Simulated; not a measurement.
The system is CrB.

```xyz
2
Lattice="0.0000 2.0797 2.0797 2.0797 0.0000 2.0797 2.0797 2.0797 0.0000" Properties=species:S:1:pos:R:3 pbc="T T T"
Cr    2.0797    2.0797    2.0797
B     0.0000    0.0000    0.0000
```

The cell was built by a generator and needn't be a form met in nature.

Below is the output of the program for this cell. Logs are shortened: lines on timing, memory, paths and dates and some standing lists are left out, and cuts for length are marked.

```text
Warning: output.stress: scf.convergence.dr2_threshold = 1e-7 eV (the SCF's general default) is looser than the 2e-10 eV advised for a printed stress (1e-10 eV for each atom of the cell: 2). What an SCF threshold leaves in a stress goes as its square root, and in the free energy as the threshold itself, and one threshold admits the most on a small cell: of the crystals measured, under no hybrid functional and no lock of the moments, on runs that ended without the residual-converged pass, on stresses that held no estimate of that error, the worst erred by over 100 MPa in a component at 1e-7 eV an atom and by under 5 at 1e-10. Set scf.convergence.dr2_threshold to 2e-10 eV or tighter. The threshold is an SCF's pass mark: one that does not reach it within its budget of iterations ends unconverged, or closes short of it on a stop that the run arms, and scf.convergence.dr2_threshold's page says what that costs each kind of run
Warning: RAYON_NUM_THREADS=2 ignored (pool sized by the plan → 2); use --threads N
Engine: dft, aarch64-unknown-linux-gnu
Pseudopotentials: kind: paw
Pseudopotential: Cr, paw, valence charge 14, recommended cutoff 420 eV (normal), Cr.paw
Pseudopotential: B, paw, valence charge 3, recommended cutoff 420 eV (normal), B.paw
Functional definition: PBE
  parameter kappa = 0.804
  parameter beta = 0.06672455060314922
  exchange = pbe_x(kappa = kappa, mu = beta*pi^2/3)
  correlation = pbe_c(beta = beta)
Crystal: 2 atoms, lattice volume = 17.990 Å³
Basis set: ecut = 420 eV, 339 PW (Γ), exchange–correlation on 40×40×40 points (8 copies of the dense FFT grid, shifted against one another)
Bands: 14, of which v1, the nominal top of the filled ones, is band 9 counted from 1 (8 counted from 0)
Symmetry: 48 space group operations
Space group: Fm-3m (ITA 225), of the structure as read, at distance tolerance 2.6e-5 Å
Magnetic group: BNS 225.116 (UNI 1618), of the structure as read, at distance tolerance 2.6e-5 Å
k-points: 35 of 729
Non-local potential: Cr, projectors of the file, l = 0: 3, l = 1: 2, l = 2: 3, l = 3: 1
Non-local potential: B, projectors of the file, l = 0: 2, l = 1: 2, l = 2: 1
PAW form: soft (Blöchl's): semilocal exchange-correlation on the pseudo side does not see the compensation charge
PAW one-centre angular grid: Cr, 590 points (default); XC on 64 Gauss nodes
PAW one-centre angular grid: B, 110 points (default); XC on 64 Gauss nodes
Initial density: superposition of atomic densities (chi_scale 0.1, normalization cell)
Starting moments: Σ|m| = 2.2 μB on 1 of 2 sites
Initial wavefunctions: pseudopotential atomic-orbital guess
Functional: x = pbe(κ = 0.804, μ = 0.2195149727645171), c = pbe(β = 0.06672455060314922)
SCF iter   1: F=—  HF=-3536.423420 eV  |F-HF|=—  |Δ(HF+E_count)|=         —  Δρ=2.08e-1 (↑2.08e-1 ↓1.02e-1)  dr2=1.84e1  dr2_m=5.84e-1  M=2.200 μB ∫|m|=2.200 μB  β_m=0.30  ethr=3.10e-3  ⟨swp⟩=3.7  Hψ=4190  notcnv=0
[... 13 lines left out ...]
Stability checked in part: among states of this total moment the steps that led to this state did not find it unstable. No probe was made; neither looks for a lower state of another moment (fixed_total_moment; see scf.lower_state_search)
Magnetization: 2.2000 μB (9.6000 up, 7.4000 down)
Absolute magnetization: 2.2027 μB (∫|ρ↑−ρ↓|, with the PAW one-centre terms)
Spin contamination: 0.0224 ħ² per cell (⟨S²⟩ above its minimum at these occupations)
Per-site moments (μB) at R_I (Å): [(1.7848320192190898, 0.8578680000000002), (0.036155845600219824, 0.8578680000000002)]
Free energy (F): -3532.825644 eV
Harris-Foulkes:  -3532.825644 eV  (|F-HF|=2.21e-9)
Internal energy: -3532.807238 eV  (E = F + TS)
E sigma→0 (E₀):  -3532.816441 eV
Entropy (-TS):   -0.018406 eV (-9.203 meV/atom)
Fermi energy:    15.931748 (↑ 16.978597, ↓ 14.884899) eV
--- Per-component energies (eV) ---
  E_band       = -151.871200
  E_kinetic    = 394.497532
  E_local      = -1397.458510  (includes V_loc(G=0)·N_el)
  E_nonlocal   = 94.393508
  E_hartree    = 609.834541
  E_xc         = -172.773902
  E_vxc        = -217.628455  (∫ρ·V_xc dr)
  E_paw        = -1275.895354  (= ΣΔE_a)
  E_vpaw       = -245.347207  (= ΣTr[D̂ρ^β])
  E_aug_tail   = 0.000404  (compensation charges beyond the density's cutoff)
  E_ewald      = -1785.405456
  E_smearing   = -0.018406  (= −TS)
  E_closure    = 0.000000  (closes the sum)
  Σ components = -3532.825644   (vs F -3532.825644, Δ=0.00e0)
--- Forces (eV/Å), atoms counted from 1 ---
  atom   1  Cr     0.00000000    -0.00000000     0.00000000
  atom   2  B     -0.00000000     0.00000000    -0.00000000
  max |Σ_I F_I| component: 7.02e-29 eV/Å
--- Stress (GPa, compression-positive) ---
       25.423331      -0.000000      -0.000000
        0.000000      25.423331       0.000000
       -0.000000      -0.000000      25.423331
  P = ⅓ Tr σ = 25.4233 GPa (254.233 kbar)
--- Band table (eV; the first three rows and the last of 70) ---
  k-point 0 ↑: bands = ["-55.7659", "-27.0369", "-27.0369", "-27.0369", "4.5653", "14.8008", "14.8008", "14.8008", "15.7665", "15.7665", "20.6700", "20.6700", "20.6700", "31.1621"]
  k-point 1 ↑: bands = ["-55.7619", "-27.0669", "-27.0405", "-27.0405", "4.8806", "14.4443", "14.7862", "14.7862", "15.4541", "15.4541", "20.3866", "21.3432", "21.3432", "30.6511"]
  k-point 2 ↑: bands = ["-55.7517", "-27.1424", "-27.0494", "-27.0494", "5.7853", "13.4885", "14.1116", "14.1116", "15.6555", "15.6555", "19.7187", "22.7398", "22.7398", "29.3119"]
  k-point 34 ↓: bands = ["-53.5779", "-25.1253", "-25.0911", "-25.0220", "9.9111", "12.6676", "13.2164", "14.3446", "18.8865", "19.3280", "19.7688", "21.1251", "22.3694", "31.5610"]
```

Problem. What input gives this log?

Solution. Single point with PBE, collinear spin, ferromagnetic start. The files as run (others can give the same):

input.yaml
```yaml
crystal:
  lattice:
    - [0.0, 2.07968, 2.07968]
    - [2.07968, 0.0, 2.07968]
    - [2.07968, 2.07968, 0.0]
  atoms:
    - { symbol: Cr, position: [0.5, 0.5, 0.5], spin: 2.2 }
    - { symbol: B, position: [0.0, 0.0, 0.0] }
hamiltonian:
  xc: pbe
  pseudopotentials: { kind: paw }
magnetization:
  spin_polarized: true
  initial_magnetization: 2.2
  spin_locking: { lock_magnetization: hard }
kpoints:
  mp_grid: { grid: [9, 9, 9] }
scf:
  occupations: { method: fermi_dirac, width: 0.05 }
  lower_state_search: "off"
output:
  forces: true
  stress: true
  eigenvalues: true
```

Potentials or basis: built-in PAW.
The run is started by
```sh
$ dft run input.yaml --threads 2 --pin off --max-ram 5632MiB --backend cpu --events-out ev --progress --plain --runs-dir out
```

Caveat: the total moment is fixed, so each spin has its own Fermi level; a cell with one magnetic atom can't hold antiferromagnetic order, which such compounds often take; the thresholds are loose for stress.

Timing: the PBE single point behind this (2 atoms in its input) took 1.2 s on 2 threads of Arm Neoverse V1, with a peak memory of 0.24 GiB. The host was shared with other jobs. The program was a development build.
